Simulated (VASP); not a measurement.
## VASP inputs for MgTe (strained zincblende)

INCAR

```
EDIFF = 1E-7
ISMEAR = -1
IBRION = -1
GGA = PE
ISIF = 2
LREAL = .FALSE.
NBANDS = 11
LCHARG = .FALSE.
ENCUT = 520
PREC = Accurate
SIGMA = 0.02
NSW = 0
LASPH = .TRUE.
NELM = 120
LWAVE = .FALSE.
```

KPOINTS

```
KPOINTS created by Atomic Simulation Environment
0
Gamma
8 8 8
0 0 0
```

KPOINTS_OPT

```
special points
6
Reciprocal
0.0000000000 0.0000000000 0.0000000000 1
-0.5000000000 -0.5000000000 0.0000000000 1
-0.3750000000 -0.3750000000 0.2500000000 1
-0.3750000000 0.0000000000 0.3750000000 1
0.0000000000 0.0000000000 0.5000000000 1
-0.5000000000 -0.2500000000 0.2500000000 1
```

POSCAR

```
Mg Te
 1.0000000000000000
    -0.1513463633000000    3.2110896437999998    3.2110896437999998
     3.2110896437999998   -0.1513463633000000    3.2110896437999998
     3.2110896437999998    3.2110896437999998   -0.1513463633000000
 Mg  Te
   1   1
Cartesian
 -0.0262396932200349 -0.0262396932200349 -0.0262396932200348
  1.5939479242950347  1.5939479242950347  1.5939479242950347
```

VASP ran with the recommended PBE PAW datasets (8 valence electrons in the cell).

**Question.** Estimate the main results of this run.

**Answer.** gap between bands v and c 1.92 eV; least direct gap 1.92 eV; pressure -1.0 GPa.

Band v is the last that the valence electrons fill when counted band by band, and c is the next. Levels in eV from the top of v:

| point | v−1 | v | c | c+1 |
| --- | --- | --- | --- | --- |
| Γ | -0.32 | 0.00 | 1.92 | 4.95 |
| X | -1.49 | -1.14 | 2.59 | 3.36 |
| K | -2.07 | -0.94 | 3.42 | 4.55 |
| L | -0.62 | -0.44 | 2.96 | 5.20 |
| W | -1.96 | -1.55 | 4.23 | 5.10 |

Run time: the PBE single point behind this (2 atoms in its input) took 45 s of wall time on one MPI rank of Intel Xeon Platinum 8488C. Command: `mpirun -np 1 vasp_std`. The host was shared, so the time is rough.
